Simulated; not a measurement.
**Relaxing KSn**

The calculation used DFT PBE, scalar-relativistic, plane waves, PAW.

The start puts KSn on the CuPt (L1_1) structure type (R-3m, No. 166), with K in place of Cu, Sn in place of Pt, at a guessed volume.

The final relaxation ran on this input, with the default PAW datasets:

```yaml
crystal:
  lattice:
    - [1.8197919989, 1.0506574004, 6.0338879015]
    - [-1.8197919989, 1.0506574004, 6.0338879015]
    - [0.0, -2.1013148009, 6.0338879015]
  atoms:
    - { symbol: K, position: [0.0, 0.0, 0.0] }
    - { symbol: Sn, position: [0.5, 0.5, 0.5] }
basis:
  ecutwfc: 420
kpoints:
  mp_grid: { grid: [18, 18, 18] }
hamiltonian:
  xc: pbe
scf:
  occupations: { method: gaussian, width: 0.1 }
output:
  forces: true
  stress: true
  eigenvalues: true
relax:
  adjacent_minimum: "off"
  f_tol: 0.01
  max_steps: 80
  cell: { stress_tol: 0.05 }
```

Launched as:

```bash
dft run input.yaml --threads 1 --pin off --max-ram 2560MiB --backend cpu --events-out ev --progress --plain --runs-dir out
```

The run took 70 s on 1 thread of Intel(R) Xeon(R) Platinum 8488C (Sapphire Rapids), with other jobs on the host, peak memory 0.84 GiB.

End of the output:

```
SCF converged after 6 iterations
Free energy (F): -7561.867787 eV
Harris-Foulkes:  -7561.867787 eV  (|F-HF|=0.00e0)
Internal energy: -7561.859977 eV  (E = F + TS)
E sigma→0 (E₀):  -7561.863882 eV
Entropy (-TS):   -0.007810 eV (-3.905 meV/atom)
Fermi energy:    6.539222 eV
--- Per-component energies (eV) ---
  E_band       = -229.385981
  E_kinetic    = 439.503219
  E_local      = -1653.791556  (includes V_loc(G=0)·N_el)
  E_nonlocal   = -19.740835
  E_hartree    = 823.598362
  E_xc         = -517.071313
  E_vxc        = -259.952297  (∫ρ·V_xc dr)
  E_paw        = -4917.141419  (= ΣΔE_a)
  E_vpaw       = -382.601255  (= ΣTr[D̂ρ^β])
  E_aug_tail   = -0.000003  (compensation charges beyond the density's cutoff)
  E_ewald      = -1717.216431
  E_smearing   = -0.007810  (= −TS)
  E_closure    = 0.000000  (closes the sum)
  Σ components = -7561.867787   (vs F -7561.867787, Δ=0.00e0)
--- Forces (eV/Å), atoms counted from 1 ---
  atom   1  K      0.00000000     0.00000000     0.00000000
  atom   2  Sn     0.00000000     0.00000000     0.00000000
  max |Σ_I F_I| component: 7.99e-28 eV/Å
--- Stress (GPa, compression-positive) ---
        0.038061       0.000000       0.000000
        0.000000       0.038061       0.000000
        0.000000       0.000000       0.015226
  P = ⅓ Tr σ = 0.0304 GPa (0.304 kbar)
--- Relaxed structure (1 steps of the walk, 1 accepted, 1 SCFs on fresh bases) ---
  F+E_penalty+E_count = -7561.86778706 eV   max|allowed force component| = 4.081e-28 eV/Å   (the final SCF, on the basis selected at the relaxed cell)
  cell:  # Å, volume = 69.2200 Å³
    - [1.819792, 1.050657, 6.033888]
    - [-1.819792, 1.050657, 6.033888]
    - [0.0, -2.101315, 6.033888]
  atoms:
    - { symbol: K, position: [0.0, 0.0, 0.0] }
    - { symbol: Sn, position: [0.500000, 0.500000, 0.500000] }
```

Total energies depend on the potentials used, so only differences within one code and one set of settings carry meaning.

The result has space group R-3m (No. 166). K has 6 K at 3.64 Å and 6 Sn at 3.68 Å; around Sn lie 6 Sn at 3.64 Å and 6 K at 3.68 Å.

Against the elements it lies at 0.07 eV/atom. Energies over the elements count from the elements' standard structures at the same level, with no empirical corrections.

For metals, differences of a few meV/atom aren't resolved.

Symmetry constrained the relaxation, so the result can be a saddle point.